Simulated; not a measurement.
The calculation used DFT PBE, scalar-relativistic, plane waves, PAW. Cutoff 420 eV, Γ-centred meshes of about 0.25 Å⁻¹ or finer for metals and 0.3 Å⁻¹ for insulators (2π included), Gaussian smearing. No spin polarisation.

All energies are static (0 K, no zero-point motion).

Two relaxed structures of Al₃B₂W:

1.

```xyz
6
Lattice="3.0929 0.0000 0.0000 0.0000 1.6341 6.9947 0.0000 -1.6341 6.9947" Properties=species:S:1:pos:R:3 pbc="T T T"
Al    0.0000    0.0000    2.7749
Al    1.5464    0.0000   11.1881
Al    1.5464    0.0000    8.2113
B     0.0000    0.0000    0.4841
B     1.5464    0.0000   13.5436
W     0.0000    0.0000    5.7663
```

2.

```xyz
6
Lattice="4.6393 -1.6184 0.0000 4.6393 1.6184 0.0000 -3.9747 0.0000 4.8357" Properties=species:S:1:pos:R:3 pbc="T T T"
Al    2.0301    0.0000    4.1012
Al    3.3138    0.0000    0.7485
Al   -0.6795    0.0000    2.8536
B     4.8377    0.0000    4.0729
B     0.4126    0.0000    0.7308
W     5.9971    0.0000    2.0002
```

Problem. Which is lower in energy, and by how much?

Solution. Cell 2 is lower, by 72 meV/atom. Cell 1 has space group Amm2 (No. 38), 11.8 Å³/atom and no gap on its mesh; cell 2 has space group Cm (No. 8), 12.1 Å³/atom and no gap. Counting B atoms around Al and W (those within 1.25 times the shortest such distance or 1.15 times the sum of covalent radii; a plus sign parts nearer from farther groups; a slash parts the counts of unlike sites), cell 1 has Al 1/6, W 6 and cell 2 has Al 3/4+1, W 3. Cell 1 holds B–B chains (shortest 1.80 Å); cell 2 holds B–B pairs (shortest 1.73 Å). In cell 1, Al on its first site has 1 B at 2.29 Å, 8 Al at 2.66–2.74 Å and 1 W at 2.99 Å; B on its first site has 2 B at 1.80 Å, 5 Al at 2.29–2.37 Å and 2 W at 2.37 Å; W is surrounded by 6 B at 2.37–2.38 Å, 7 Al at 2.75–2.99 Å and 4 W at 3.09–3.27 Å; 3 more sites not described. In cell 2, Al on its first site has 4 B at 2.38–2.44 Å, 3 W at 2.73–2.74 Å, 1 B at 2.81 Å and 2 Al at 2.81 Å; B on its first site is surrounded by 1 B at 1.73 Å, 2 Al at 2.21 Å, 1 W at 2.37 Å and 4 Al at 2.38–2.44 Å; W is surrounded by 3 B at 2.26–2.37 Å, 9 Al at 2.73–2.96 Å and 2 W at 3.24 Å; 3 more sites not described. Both come from trial cells of a structure search.

These runs have no spin–orbit coupling, which can matter for W. With atoms moved at random, cell 1 and cell 2 came back.

Wall times, where recorded: PBE phonon run, 2.7 min on 3 threads; PBE cell relaxation (2 runs, 6 atoms), 2.2 to 3.7 min each on one thread. They ran on Arm Neoverse V2. Launch command of the longest: `dft run input.yaml --threads 1 --pin off --max-ram 2560MiB --backend cpu --events-out ev --progress --plain --runs-dir out`. This isn't a like-for-like benchmark. The hosts were shared with other jobs. The program was a development build.
